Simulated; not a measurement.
**Nuclear-site quantities of InCl as the cell is scaled**

```
In Cl
1.0
     0.00000    3.57207    3.57207
     3.57207    0.00000    3.57207
     3.57207    3.57207    0.00000
In Cl
1 1
Direct
  0.00000 0.00000 0.00000
  0.25000 0.25000 0.25000
```

Atoms are numbered in the order listed.

The structure comes from a relaxation in the same program, started in the zincblende type, and has space group F-43m. Whether it is a known phase or the ground state wasn't checked.

Spin–orbit coupling is left out, though it moves levels of the heavy atoms by tenths of an eV or more.

These are results of an electronic-structure code, DFT, PBE, all-electron PAW with datasets made for the crystal, scalar-relativistic, not measurements.

Settings: a Γ-centred 10×10×10 k mesh, Fermi–Dirac smearing of 0.05 eV, cutoff 240 eV (chosen by the program for this cell), no spin polarisation.

The contact density is the mean electron density over the nuclear volume; its changes follow the s electrons' response to bonding and compression. Changes below are taken from the unscaled cell, where it is 1.13311e+06 e/Å³ at In1, 24122.1 e/Å³ at Cl2.

The datasets are made afresh for each cell, so very small changes are uncertain.

(1) Tabulate the changes with volume.

## Answers

(1) 
```csv
V/V(cell),P (GPa),Δρ(0) In1 (e/Å³),Δρ(0) Cl2 (e/Å³)
0.9405,0.9,0.21,0.33
1.0000,0.0,0.00,0.00
1.0600,-0.6,-0.12,-0.27
```

Timing: 3 timed runs behind this (inputs of 2 atoms) took 5.8 to 13 s of wall time each, on one thread (processor not recorded). Launch command: `dft run input.yaml --threads 1 --pin off --max-ram 2048MiB --backend cpu --events-out ev --progress --plain --runs-dir out`. The program was a development build.
